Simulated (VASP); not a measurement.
MgSe, 8 atoms in the cell. The cell holds a slab with vacuum, 8 atoms: a = 3.892 Å, b = 3.892 Å, c = 30.257 Å, α = 90.00°, β = 90.00°, γ = 90.00°. The cell was built by a generator and needn't be a form met in nature.

```yaml
Program: VASP 6.6.1
Task: relaxation of the atoms
Functional: PBE
Potentials_or_basis: VASP PAW PBE potentials, release 64 (Mg, Se)
Cutoff: 520 eV
k_mesh: 7 × 7 × 1
Occupations: gaussian, width 0.03 eV
Spin: no spin polarisation
Dipole_correction: yes
Further_INCAR_settings: ALGO = Fast; EDIFF = 1e-06; IBRION = 2; EDIFFG = -0.01; NSW = 90
```

Potentials or basis: VASP PAW PBE potentials, release 64 (Mg, Se).

Command:

```sh
$ cat potpaw_PBE.64/Mg/POTCAR potpaw_PBE.64/Se/POTCAR > POTCAR
$ mpirun -np 2 vasp_std > vasp.out
```

Hardware: 2 MPI ranks on Intel(R) Xeon(R) Platinum 8375C CPU @ 2.90GHz (Ice Lake), with other jobs on the host.

Q: How long does it take, and how much memory?

A: It took 16 min on 2 MPI ranks on Intel(R) Xeon(R) Platinum 8375C CPU @ 2.90GHz (Ice Lake), on a shared host, peak memory 0.58 GiB a rank. Counts: scf iterations 99, k points 10, ion steps 9.
